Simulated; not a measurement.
A relaxed 1×1 slab of 5 planes, cut along (211) from a bcc crystal of one element, has a cell area of 19.60 Å² and a bulk spacing of 1.633 Å between its first planes. All-electron LAPW (PBE, scalar-relativistic, no spin polarisation) gives γ = 0.26 J/m², Φ = 3.59 eV and a change of the outer spacing of -16.1 %. The bcc structure needn't be the element's own.

Problem. Which element is it?

Solution. Pb. Other candidates weren't computed, and some may come near.

Time and hardware: 3 timed runs behind this (inputs of 5 to 6 atoms) took 64 s to 2 min of wall time each, on 2 threads of Intel Xeon 6975P-C (Granite Rapids). The hosts were shared with other jobs. The program was a development build.
